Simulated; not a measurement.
**Structures of Sr3Rh: which is lowest?**

Plane-wave DFT with scalar-relativistic PAW potentials, cutoff 420 eV, Γ-centred meshes chosen by cell and gap, Gaussian smearing with energies taken to zero width. Every cell was relaxed (cell and atoms) in a run of its own, within the symmetry of its start. Functional: PBE.

Relaxed structures (starts from databases or built by putting these elements on another compound's sites):
A. I4/mmm, 4 atoms in the computed cell, a = 5.589 Å, c = 8.415 Å; sites (symmetry × multiplicity) Sr -4m2 × 4 + 4/mmm × 2, Rh 4/mmm × 2; start: built
B. Pm-3n, 8 atoms in the computed cell, a = 6.497 Å; sites (symmetry × multiplicity) Sr -4m.2 × 6, Rh m-3. × 2; start: built

Problem. Rank them by energy. Could pressure change the order?

Solution.
```tsv
structure	group	E − E(lowest) (meV/atom)	V (Å³/atom)	gap on mesh (eV)
A	I4/mmm	0.0	32.85	0.00
B	Pm-3n	53	34.28	0.00
```

A is lowest, 53 meV/atom under B. The lowest is also the densest of these, so pressure wouldn't bring one of the others in at first order. Other structures may lie lower than all of these, and vibrations aren't counted.

Run times: of two timed runs behind this (PBE cell relaxation; inputs of 4 to 8 atoms), the shorter took 36 s of wall time and the longer 3 min, on one thread of Intel Xeon 6975P-C (Granite Rapids). The hosts were shared, and the program was a development build.
